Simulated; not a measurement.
**ZnCd3Se2S2: balancing the decomposition**

Theory: DFT PBE, scalar-relativistic, plane waves, PAW. All cells share a 420 eV cutoff and Γ-centred k meshes spaced about 0.3 Å⁻¹ or finer (0.25 for metals, 2π included). No spin polarisation.

Formation energies are uncorrected and refer to the elements' standard structures at the same level.

These are static total energies at zero pressure. The reference forms of S and Se are held partly by dispersion forces, which this level lacks.

A trial structure of ZnCd3Se2S2 (reached from: a cell proposed by chemical analogy; relaxed: space group Pmn2_1 (No. 31), a = 8.423 Å, b = 7.272 Å, c = 6.842 Å) has a formation energy of -0.670 eV/atom. At its composition the lowest mixture among the elements and 21 reference phases computed alike (others may be missing) consists of these:

```
       phase             source  ΔE_f (eV/atom)
CdS (P6_3mc)                COD          -0.660
CdSe (F-43m)  Materials Project          -0.633
 ZnS (F-43m)                COD          -0.822
```

Question: Write the balanced decomposition and find its energy per atom, per formula unit and per mole of formula units.

Answer: Balancing Zn, Cd, Se and S gives ZnCd3Se2S2 → CdS + 2 CdSe + ZnS. The left side holds 8 atoms, and the products take 2/8 (CdS), 4/8 (CdSe) and 2/8 (ZnS) of them. The mixture therefore lies at 2/8 × (-0.660) + 4/8 × (-0.633) + 2/8 × (-0.822) = -0.687 eV/atom. The reaction energy is -0.687 − (-0.670) = -0.017 eV/atom. Times 8 atoms that is -0.136 eV per ZnCd3Se2S2, and times 96.485 it is -13 kJ per mole of ZnCd3Se2S2. Decomposition is downhill, so the trial structure is unstable against this mixture. A margin this small is within the errors of the functional.

The quaternary lies only slightly above its binary products, as expected when every phase involved is an isovalent II-VI compound with similar polar covalent bonding. Mixing gains little chemically, while the size mismatches between Zn and Cd and between S and Se cost strain energy, which probably accounts for most of the small penalty. The products also pair the smaller cation with the smaller anion, leaving Se with Cd, the combination that best reconciles bond strength and bond length. The elemental references cancel in the balanced reaction, so their errors affect the formation energies but not the decomposition energy. Zinc-blende CdSe appears among the products although the bulk compound usually crystallises as wurtzite; the two stackings are nearly degenerate, so this choice should barely alter the balance. The result concerns one ordered arrangement and doesn't rule out a disordered alloy of the same composition, which configurational entropy would favour at growth temperatures, in keeping with the extensive solid solutions known among these chalcogenides.
